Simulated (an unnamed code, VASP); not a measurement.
**SiGe: VASP beside the unnamed code**

```xyz
2
Lattice="3.9206 0.0000 0.0000 -1.9603 3.3953 0.0000 0.0000 0.0000 28.0000" Properties=species:S:1:pos:R:3 pbc="T T T"
Si    0.0000    2.2635   14.2941
Ge    1.9603    1.1318   13.7059
```

The cell was built by a generator and needn't be a form met in nature.

Alike in both runs: functional PBE; dispersion D3(BJ); k mesh 12 × 12 × 1; occupations gaussian, width 0.1 eV; no spin polarisation.

The unnamed code relaxed the structure, and its values are those at the end. VASP's run is a single point on that final structure, the one shown.

```csv
,VASP,unnamed code
version,VASP 6.6.1,unnamed code
potentials or method,"VASP PAW PBE potentials, release 64 (Si, Ge_d)","scalar-relativistic, plane waves, PAW"
plane-wave cutoff (eV),520,420
valence electrons in the cell,18,18
```

|  | VASP | unnamed code | unnamed code less VASP |
| --- | --- | --- | --- |
| gap on the k mesh at the Fermi level (eV) | 0.01 | 0.01 | +0.002 |
| least direct gap on the mesh (eV) | 0.01 | 0.01 | +0.002 |
| rms of the force components (eV/Å) | 0.004 | 0.000 | -0.0036 |
